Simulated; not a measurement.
The calculation used DFT PBE, scalar-relativistic, plane waves, PAW. Settings: cutoff 420 eV, Γ-centred meshes spaced at most about 0.3 Å⁻¹, and about 0.25 Å⁻¹ or finer for metals (2π included), Gaussian smearing. No spin polarisation.

Each guess is relaxed in cell and atoms at zero pressure, on a coarse mesh first where it starts far from rest and then on a converged one. The steps can't lower the symmetry of the start, but it can rise. Energies are static (0 K, no zero-point motion).

Two unrelaxed guesses for InSbTe3:

A.

Space group Immm (No. 71). a = 5.695 Å, b = 7.214 Å, c = 8.750 Å, α = 90.00°, β = 90.00°, γ = 90.00°
```json
{"atom": "In", "site": "2a", "symmetry": "mmm", "x": "0.0000", "y": "0.0000", "z": "0.0000"}
{"atom": "Sb", "site": "2c", "symmetry": "mmm", "x": "0.0000", "y": "0.0000", "z": "0.5000"}
{"atom": "Te", "site": "4j", "symmetry": "mm2", "x": "0.5000", "y": "0.0000", "z": "0.7008"}
{"atom": "Te", "site": "2b", "symmetry": "mmm", "x": "0.5000", "y": "0.0000", "z": "0.0000"}
```

B.

Space group Pm-3m (No. 221). a = 5.187 Å, b = 5.187 Å, c = 5.187 Å, α = 90.00°, β = 90.00°, γ = 90.00°
```
atom  site  symmetry       x       y       z
  In    1b      m-3m  0.5000  0.5000  0.5000
  Sb    1a      m-3m  0.0000  0.0000  0.0000
  Te    3d    4/mm.m  0.5000  0.0000  0.0000
```

Question: Where do they end, and which end is lower?

Answer: A ends lower, by 260 meV/atom. A: Immm at 35.9 Å³/atom → Immm at 35.1 Å³/atom; B: Pm-3m at 27.9 Å³/atom → Pm-3m (cubic perovskite type) at 39.3 Å³/atom. Counting Te atoms around In and Sb (those within 1.25 times the shortest such distance or 1.15 times the sum of covalent radii, 1.27 where that leaves under three; a plus sign parts nearer from farther groups; the shortest distance is added where it exceeds 1.18 times the sum of covalent radii), the end of A has In 2+4, Sb 6 and the end of B has In 12 from 4.1 Å, Sb 6. The end of A holds Te–Te pairs (shortest 2.89 Å); in the end of B the shortest Te–Te distance is 4.11 Å. End of A. Conventional cell: a = 5.850 Å, b = 6.128 Å, c = 9.793 Å. In is surrounded by 2 Te at 2.92 Å and 4 Te at 3.39 Å; Sb is surrounded by 2 Te at 3.06 Å and 4 Te at 3.26 Å; Te on a site of symmetry mm2 is surrounded by 1 Te at 2.89 Å, 2 Sb at 3.26 Å, 2 In at 3.39 Å and 1 Te at 3.45 Å; 1 more site not described. End of B. Conventional cell: a = 5.815 Å. Around In lie 12 Te at 4.11 Å (long against the sum of covalent radii); Sb has 6 Te at 2.91 Å; around Te lie 2 Sb at 2.91 Å, 4 In at 4.11 Å and 8 Te at 4.11 Å.

Ends held by symmetry can be saddle points. Neither end is the lowest form computed: that has space group P3m1 (No. 156) and lies 213 meV/atom below the better end. Spin–orbit coupling, which can matter for Sb and Te, is left out. Some candidate types were left out of the draw beforehand, so a known form may be missing.
